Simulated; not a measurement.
Here is an unrelaxed guess for Sc2Al.

```cif
data_structure
_symmetry_space_group_name_H-M 'Cmcm'
_symmetry_Int_Tables_number 63
_cell_length_a 2.9238
_cell_length_b 15.1925
_cell_length_c 4.7301
_cell_angle_alpha 90.000
_cell_angle_beta 90.000
_cell_angle_gamma 90.000
_cell_volume 210.11
loop_
_atom_site_label
_atom_site_type_symbol
_atom_site_symmetry_multiplicity
_atom_site_Wyckoff_symbol
_atom_site_fract_x
_atom_site_fract_y
_atom_site_fract_z
_atom_site_occupancy
Sc1 Sc 4 c 0.50000 0.55556 0.25000 1
Sc2 Sc 4 c 0.50000 0.88889 0.25000 1
Al1 Al 4 c 0.00000 0.72222 0.25000 1
```

Computed with DFT PBE, scalar-relativistic, plane waves, PAW. Plane waves to 420 eV, a k mesh through Γ of 6×6×4 on the computed 6-atom cell and Gaussian smearing (0.10 eV); no spin polarisation.

Formation energies are uncorrected and refer to the elements' standard structures at the same level.

Problem. Estimate its pressure, forces and energy as it stands.

Solution. The pressure is 19.4 GPa (the mean over three directions, positive in compression), the largest force is 0.72 eV/Å, and the energy is +0.11 eV/atom against the elements. The shortest distance is 2.91 Å.

Problem. How much does it gain on relaxing, and where does it end?

Solution. Relaxing gains about 0.42 eV/atom (the start's value is from the coarse mesh, so the gain is rough) in 25 ionic steps and ends at −0.31 eV/atom on the finer mesh. The symmetry goes from Cmcm (No. 63) to I4/mmm (No. 139), and the primitive cell from 6 to 3 atoms. The volume per atom grows by 21.7 %, from 17.5 to 21.3 Å³. The shortest distance goes from 2.91 Å (Sc–Al, Al–Al and Sc–Sc) to 2.98 Å (Sc–Al). Conventional cell: a = 3.169 Å, c = 12.732 Å. Sc is surrounded by 4 Al at 2.98 Å and 8 Sc at 3.17–3.31 Å; around Al lie 8 Sc at 2.98 Å and 4 Al at 3.17 Å.

The last run used a 20×20×20 mesh for its 3-atom cell and Gaussian smearing of 0.10 eV. The relaxation can't lower the symmetry of the start. A later test with randomly moved atoms came back to the same energy, though modes that don't fit the test's cell weren't probed.

Wall time of the runs with 3 to 6 atoms in the input, where recorded: PBE single point (2 runs), 10 to 12 s each; PBE cell relaxation (2 runs), 2.1 to 2.9 min each. They ran on one thread of Intel Xeon Platinum 8488C (Sapphire Rapids). Launch command: `dft run input.yaml --threads 1 --pin off --max-ram 2560MiB --backend cpu --events-out ev --progress --plain --runs-dir out`. This isn't a like-for-like benchmark. The hosts were shared, so the times are rough. The program was a development build.
